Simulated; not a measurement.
An input:

```yaml
crystal:
  lattice:
    - [0.0, 3.0072953651, 3.0072953651]
    - [3.0072953651, 0.0, 3.0072953651]
    - [3.0072953651, 3.0072953651, 0.0]
  atoms:
    - { symbol: W, position: [0.125, 0.125, 0.125] }
    - { symbol: W, position: [0.875, 0.875, 0.875] }
hamiltonian:
  xc: r2scan
  pseudopotentials:
    kind: paw
    paw:
      W: "pseudopotentials/W.paw"
basis:
  ecutwfc: 500
  fft_grid_basis: typed
kpoints:
  mp_grid: { grid: [11, 11, 11], shift: [0, 0, 0] }
magnetization:
  spin_polarized: false
scf:
  occupations: { method: fermi_dirac, width: 0.1 }
  lower_state_search: "off"
output:
  stress: true
  write_density: true
  write_potential: true
  elf: true
  volumetric_format: npy
```

and its output:

```
Engine: dft, x86_64-unknown-linux-gnu
Pseudopotentials: kind: paw
Pseudopotential: W, paw, valence charge 14, recommended cutoff 500 eV (meta_gga) 
Functional definition: r2SCAN
  parameter k0 = 0.174
  parameter k1 = 0.065
  parameter a1 = 4.9479
  exchange = r2scan_x(k0 = k0, k1 = k1, a1 = a1)
  correlation = r2scan_c
Crystal: 2 atoms, lattice volume = 54.395 Å³
Basis set: ecut = 500 eV, 1411 PW (Γ), exchange–correlation on 128×128×128 points (64 copies of the dense FFT grid, shifted against one another)
Bands: 18, of which v1, the nominal top of the filled ones, is band 14 counted from 1 (13 counted from 0)
Symmetry: 48 space group operations
Space group: Fd-3m (ITA 227), of the structure as read, at distance tolerance 3.8e-5 Å
k-points: 56 of 1331
Non-local potential: W, projectors of the file, l = 0: 3, l = 1: 2, l = 2: 2, l = 3: 1
PAW form: soft (Blöchl's): semilocal exchange-correlation on the pseudo side does not see the compensation charge
PAW frozen core: W, regenerated for the run's functional (the file was generated under x = pbe(κ = 0.804, μ = 0.2195149727645171), c = pbe(β = 0.06672455060314922))
PAW one-centre angular grid: W, 590 points (default); XC on 160 Gauss nodes
Initial density: superposition of atomic densities (neutral atoms: chi_scale 0, normalization atom), corrected by the library's trained network
Initial wavefunctions: pseudopotential atomic-orbital guess
Functional: x = r2scan, c = r2scan; τ floored in thin density (d = 2e-4 eV/Å³)
SCF iter   1: F=-20788.724030 eV  HF=-20788.723644 eV  |F-HF|=3.86e-4  |Δ(HF+E_count)|=         —  Δρ=8.40e-3  dr2=4.44e-2  dr2_τ=5.13e-2  ethr=1.77e-3  ⟨swp⟩=5.1  Hψ=5115  notcnv=0
SCF iter   2: F=-20788.734309 eV  HF=-20788.739539 eV  |F-HF|=5.23e-3  |Δ(HF+E_count)|=   1.59e-2  Δρ=5.27e-3  dr2=1.60e-2  dr2_τ=3.42e-4  ethr=1.59e-4  ⟨swp⟩=1.0  Hψ=1682  notcnv=0
SCF iter   3: F=-20788.738002 eV  HF=-20788.737856 eV  |F-HF|=1.47e-4  |Δ(HF+E_count)|=   1.68e-3  Δρ=8.16e-4  dr2=5.20e-4  dr2_τ=2.61e-5  ethr=5.71e-5  ⟨swp⟩=2.0  Hψ=1578  notcnv=0
SCF iter   4: F=-20788.738080 eV  HF=-20788.738007 eV  |F-HF|=7.28e-5  |Δ(HF+E_count)|=   1.51e-4  Δρ=4.56e-4  dr2=1.27e-4  dr2_τ=4.31e-6  ethr=1.86e-6  ⟨swp⟩=2.1  Hψ=1509  notcnv=0
SCF iter   5: F=-20788.738097 eV  HF=-20788.738091 eV  |F-HF|=5.53e-6  |Δ(HF+E_count)|=   8.45e-5  Δρ=1.38e-4  dr2=1.50e-5  dr2_τ=8.69e-7  ethr=4.53e-7  ⟨swp⟩=2.1  Hψ=1549  notcnv=0
SCF iter   6: F=-20788.738107 eV  HF=-20788.738107 eV  |F-HF|=3.41e-7  |Δ(HF+E_count)|=   1.56e-5  Δρ=3.10e-5  dr2=3.68e-7  dr2_τ=2.23e-8  ethr=5.36e-8  ⟨swp⟩=2.0  Hψ=1354  notcnv=0
SCF iter   7: F=-20788.738107 eV  HF=-20788.738107 eV  |F-HF|=1.04e-8  |Δ(HF+E_count)|=   4.07e-7  Δρ=5.10e-6  dr2=1.03e-8  dr2_τ=1.94e-9  ethr=3.57e-10  ⟨swp⟩=9.9  Hψ=7001  notcnv=0
SCF 1 converged in 7 iterations: F = -20788.738107 eV  dr2 = 1.03e-8
SCF converged after 7 iterations
Free energy (F): -20788.738107 eV
Harris-Foulkes:  -20788.738107 eV  (|F-HF|=1.04e-8)
Internal energy: -20788.640976 eV  (E = F + TS)
E sigma→0 (E₀):  -20788.689542 eV
Entropy (-TS):   -0.097131 eV (-48.566 meV/atom)
Fermi energy:    10.769501 eV
--- Per-component energies (eV) ---
  E_band       = -479.998260
  E_kinetic    = 888.769389
  E_local      = -2334.737293  (includes V_loc(G=0)·N_el)
  E_nonlocal   = 11.473427
  E_hartree    = 851.367954
  E_xc         = -489.469639
  E_vxc        = -508.138277  (∫ρ·V_xc dr)
  E_paw        = -17187.128337  (= ΣΔE_a)
  E_vpaw       = -266.914440  (= ΣTr[D̂ρ^β])
  E_aug_tail   = -0.000095  (compensation charges beyond the density's cutoff)
  E_vtau       = 26.814041  (kinetic-family band-sum trace: ∫τ·v_τ [+ j·A + Jᵃ·Aᵃ] dr)
  E_ewald      = -2527.740485
  E_core_change = -1.175898  (= ΣΔE_core)
  E_smearing   = -0.097131  (= −TS)
  E_closure    = 0.000000  (closes the sum)
  Σ components = -20788.738107   (vs F -20788.738107, Δ=0.00e0)
--- Stress (GPa, compression-positive) ---
      -11.442647       0.000000      -0.000000
       -0.000000     -11.442647       0.000000
       -0.000000      -0.000000     -11.442647
  P = ⅓ Tr σ = -11.4426 GPa (-114.426 kbar)
--- Band table (eV; the first three rows and the last of 56) ---
  k-point 0: bands = ["-64.2068", "-63.9655", "-28.1144", "-28.1144", "-28.1144", "-27.3603", "-27.3603", "-27.3603", "4.7722", "9.2283", "9.2283", "9.6749", "9.6749", "9.6749", "12.3084", "12.3084", "12.3084", "15.8049"]
  k-point 1: bands = ["-64.2032", "-63.9692", "-28.1212", "-28.1212", "-28.1127", "-27.3629", "-27.3531", "-27.3531", "4.9078", "9.1222", "9.1222", "9.6548", "9.8423", "9.8423", "12.0958", "12.2918", "12.2918", "15.7794"]
  k-point 2: bands = ["-64.1929", "-63.9797", "-28.1391", "-28.1391", "-28.1081", "-27.3697", "-27.3343", "-27.3343", "5.2984", "9.0122", "9.0122", "9.6076", "10.0798", "10.0798", "11.5646", "12.3056", "12.3056", "15.6912"]
  k-point 55: bands = ["-64.0981", "-64.0756", "-28.2817", "-28.2636", "-27.7954", "-27.6909", "-27.2057", "-27.1891", "8.2971", "8.4358", "8.7636", "9.1449", "10.4194", "11.0967", "11.1108", "11.2903", "14.4836", "14.9487"]
```

Command:

```sh
dft run input.yaml --threads 1 --pin off --max-ram 3584MiB --backend cpu --events-out ev --progress --plain --runs-dir out
```

On 1 thread of Intel(R) Xeon(R) Platinum 8259CL CPU @ 2.50GHz (Skylake/Cascade Lake) (shared host) this took about 15 s of wall time and 15 s of CPU time.
